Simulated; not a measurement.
Two free-standing sheets computed with a PAW code: HgF₂ (1T monolayer, relaxed with r2SCAN, a = 3.642 Å); Sc₂CCl₂ (MXene monolayer, relaxed with r2SCAN, a = 3.438 Å). Levels count from the vacuum; they are Kohn-Sham or hybrid levels of free sheets, without interface dipoles, strain from stacking or quasiparticle shifts. Computed values alone, no measurements; non-magnetic cells, some hypothetical.

| level | HgF₂ valence top (eV) | HgF₂ conduction bottom (eV) | Sc₂CCl₂ valence top (eV) | Sc₂CCl₂ conduction bottom (eV) |
| --- | --- | --- | --- | --- |
| PBE | -7.94 | -6.10 | -5.94 | -5.06 |
| r2SCAN | -8.34 | -6.01 | -6.16 | -4.98 |
| HSE06 | -9.28 | -5.66 | -6.42 | -4.71 |
| PBE0 | -9.68 | -5.30 | -6.78 | -4.37 |

(1) Work out the band offsets of the pair with HSE06.

(2) Which type of alignment is that, and where do carriers collect?

(3) What is the lattice mismatch?

(4) Do the edges of HgF₂ straddle the water redox levels at pH 0, −4.44 and −5.67 eV?

Results:

(1) Valence offset: -6.42 − (-9.28) = 2.86 eV, with Sc₂CCl₂ on top. Conduction offset: |-5.66 − (-4.71)| = 0.95 eV, with HgF₂ lower.

(2) Type II: holes collect in Sc₂CCl₂ and electrons in HgF₂, across an interlayer gap of -5.66 − (-6.42) = 0.76 eV. The levels disagree: PBE type III, r2SCAN type II, HSE06 type II, PBE0 type II.

(3) (3.438 − 3.642)/3.642 = -5.6 %, so a stack forms a moiré pattern or strains both layers.

(4) The conduction bottom, -5.66 eV, lies 1.22 eV below H⁺/H₂, and the valence top, -9.28 eV, 3.61 eV below O₂/H₂O: no.

Spin-orbit coupling is left out; in compounds of Pb, Bi, Tl or Hg it can lower a gap by up to about 1 eV, split its edges or invert the bands.

The meshes of the hybrids are coarse, so their gaps aren't converged to the digits shown.

Run times: 12 timed runs behind this (inputs of 3 to 5 atoms) took 5.2 s to 2.4 min of wall time each (median 26 s), on 2 to 4 threads of AMD EPYC 7R13 (Zen 3) or Arm Neoverse V1, plus one NVIDIA H100 GPU for 4 of the runs. Among them: PBE band structure (2 runs), 5.2 to 6.1 s each on 2 to 4 threads; HSE06 single point (2 runs), 34 s to 2.4 min each on 2 to 4 threads, plus one NVIDIA H100 GPU for one of the runs. This isn't a like-for-like benchmark. The hosts were shared, and the program was a development build.
